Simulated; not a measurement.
System: TmN (rock salt type), 2 atoms in the cell.

Level of theory: PBE, plane waves, PAW datasets (earlier set, tuned by hand).

Cutoff 870 eV; k-mesh 8×8×8 Γ-centred; Fermi–Dirac smearing of 0.1 eV; no spin polarisation; no spin–orbit coupling.

```xyz
2
Lattice="0.0000 2.4045 2.4045 2.4045 0.0000 2.4045 2.4045 2.4045 0.0000" Properties=species:S:1:pos:R:3 pbc="T T T"
Tm    0.0000    0.0000    0.0000
N     2.4045    2.4045    2.4045
```

**Question.** What pressure does the calculation give?

**Answer.** The pressure is 0.52 GPa, so at these settings the cell is compressed and would expand.

The stress includes the program's correction for the finite plane-wave basis.

The k-mesh is modest, so these values aren't fully converged in k. The open f shell is treated without spin here, so this is a model state and not the ground state.
